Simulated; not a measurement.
**Structure optimisation: molybdenum, A15**

These are results of DFT, PBE, plane waves (420 eV) with PAW, scalar-relativistic, not measurements.

k-point mesh 5×5×5, Fermi-Dirac smearing 0.1 eV, no spin polarisation. Cell and atoms relax.

Starting structure:

```yaml
crystal:
  lattice:
    - [4.9960273309, 0.0, 0.0]
    - [0.0, 4.9960273309, 0.0]
    - [0.0, 0.0, 4.9960273309]
  atoms:
    - { symbol: Mo, position: [0.0, 0.0, 0.0] }
    - { symbol: Mo, position: [0.5, 0.5, 0.5] }
    - { symbol: Mo, position: [0.25, 0.0, 0.5] }
    - { symbol: Mo, position: [0.75, 0.0, 0.5] }
    - { symbol: Mo, position: [0.5, 0.25, 0.0] }
    - { symbol: Mo, position: [0.5, 0.75, 0.0] }
    - { symbol: Mo, position: [0.0, 0.5, 0.25] }
    - { symbol: Mo, position: [0.0, 0.5, 0.75] }
hamiltonian:
  xc: pbe
  pseudopotentials:
    kind: paw
    paw:
      Mo: "pseudopotentials/Mo.paw"
basis:
  ecutwfc: 420
  fft_grid_basis: typed
kpoints:
  mp_grid: { grid: [5, 5, 5], shift: [0, 0, 0] }
magnetization:
  spin_polarized: false
scf:
  occupations: { method: fermi_dirac, width: 0.1 }
relax:
  max_steps: 60
  f_tol: 0.01
  cell: {}
```

Q: What cell does the relaxation end in?

A: Pm-3n with a = 5.042 Å; 16.03 Å³ per atom against 15.59 at the start (2.8 %).

Q: How much energy does the relaxation gain?

A: 9.9 meV per atom.

Cost: the PBE relaxation behind this (8 atoms in its input) took 23 s of wall time on 2 threads (processor not recorded). The program was a development build.
